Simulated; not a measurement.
## ZnS4 (C2) at 2 levels of theory

One geometry, relaxed with PBE; plane waves with PAW potentials, scalar-relativistic. No spin polarisation. Gaps are the least over mesh and band path; pressure is positive in compression.

Space group C2 (No. 5). a = 6.415 Å, b = 4.811 Å, c = 7.511 Å, α = 90.00°, β = 107.67°, γ = 90.00°
| atom | site | symmetry | x | y | z |
| --- | --- | --- | --- | --- | --- |
| Zn | 2a | 2 | 0.0000 | 0.9682 | 0.0000 |
| S | 4c | 1 | 0.7212 | 0.2819 | 0.8229 |
| S | 4c | 1 | 0.1467 | 0.4850 | 0.5930 |

```csv
level,cutoff (eV),k mesh,gap (eV),pressure (GPa)
PBE,420,8×8×4,1.45,0.0
```

Problem. What comes out on the same cell with r2SCAN?

Solution.
```json
{"level": "r2SCAN", "cutoff (eV)": "500", "k mesh": "8×8×4", "gap (eV)": "1.70", "pressure (GPa)": "-1.9"}
```

It was reached by relaxing an invented guess, and it needn't be the stable form of this composition.

Cost: 4 of the runs behind this (inputs of 5 atoms) took 42 s to 4.3 min of wall time each, on one thread of Arm Neoverse V1. The hosts were shared with other jobs. The program was a development build.
